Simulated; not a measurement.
All numbers below come from DFT PBE, scalar-relativistic, plane waves, PAW. Cutoff 420 eV, Γ-centred meshes of about 0.25 Å⁻¹ or finer for metals and 0.3 Å⁻¹ for insulators (2π included), Gaussian smearing. No spin polarisation.

Temperature and zero-point effects are left out.

Two relaxed structures of Sn₅As:

A.

```yaml
crystal:
  lattice:
    - [4.18348, 0.00000, 0.00000]
    - [-2.09174, 3.62300, 0.00000]
    - [0.00000, 0.00000, 22.21732]
  atoms:
    - { symbol: Sn, position: [0.00000, 0.00000, 0.37001] }
    - { symbol: Sn, position: [0.33333, 0.66667, 0.45822] }
    - { symbol: Sn, position: [0.66667, 0.33333, 0.28515] }
    - { symbol: Sn, position: [0.00000, 0.00000, 0.10468] }
    - { symbol: Sn, position: [0.33333, 0.66667, 0.19981] }
    - { symbol: Sn, position: [0.33333, 0.66667, 0.71485] }
    - { symbol: Sn, position: [0.00000, 0.00000, 0.62999] }
    - { symbol: Sn, position: [0.66667, 0.33333, 0.54178] }
    - { symbol: Sn, position: [0.00000, 0.00000, 0.89532] }
    - { symbol: Sn, position: [0.66667, 0.33333, 0.80019] }
    - { symbol: As, position: [0.66667, 0.33333, 0.04281] }
    - { symbol: As, position: [0.33333, 0.66667, 0.95719] }
```

B.

```yaml
crystal:
  lattice:
    - [-2.93990, 2.93990, 4.70313]
    - [2.93990, -2.93990, 4.70313]
    - [2.93990, 2.93990, -4.70313]
  atoms:
    - { symbol: Sn, position: [0.67870, 0.67870, 0.00000] }
    - { symbol: Sn, position: [0.75000, 0.25000, 0.50000] }
    - { symbol: Sn, position: [0.32130, 0.32130, 0.00000] }
    - { symbol: Sn, position: [0.42367, 0.92367, 0.50000] }
    - { symbol: Sn, position: [0.07633, 0.57633, 0.50000] }
    - { symbol: As, position: [0.00000, 0.00000, 0.00000] }
```

Question: Which form is favoured at zero pressure, and by what margin per atom?

Answer: B is lower, by 23 meV/atom. A has space group P-3m1 (No. 164), 28.1 Å³/atom and no gap on its mesh; B has space group I-4m2 (No. 119), 27.1 Å³/atom and no gap. Counting Sn atoms around As (those within 1.25 times the shortest such distance or 1.15 times the sum of covalent radii; a plus sign parts nearer from farther groups), A has As 3 and B has As 6+4. The denser one is the lower, and pressure would at first widen the difference. Even the lower one lies +0.05 eV/atom against the reference forms of the elements (uncorrected), so neither is stable at this level. Both come from trial cells of a structure search, whose lowest cell (P3m1, 35.4 Å³/atom) lies 23 meV/atom below the lower of the two.

For metals, differences of a few meV/atom aren't resolved. Cells relaxed within their symmetry can be saddle points. Some structure types and database cells were kept out of the candidates from the start, so a known form may be missing.

Timing: 3 of the runs behind this (PBE cell relaxation; inputs of 6 to 12 atoms) took 90 s to 8.6 min of wall time each, on one thread of Intel Xeon at 2.7 GHz. Launch command: `dft run input.yaml --threads 1 --pin off --max-ram 2560MiB --backend cpu --events-out ev --progress --plain --runs-dir out`. The hosts were shared, and the program was a development build.
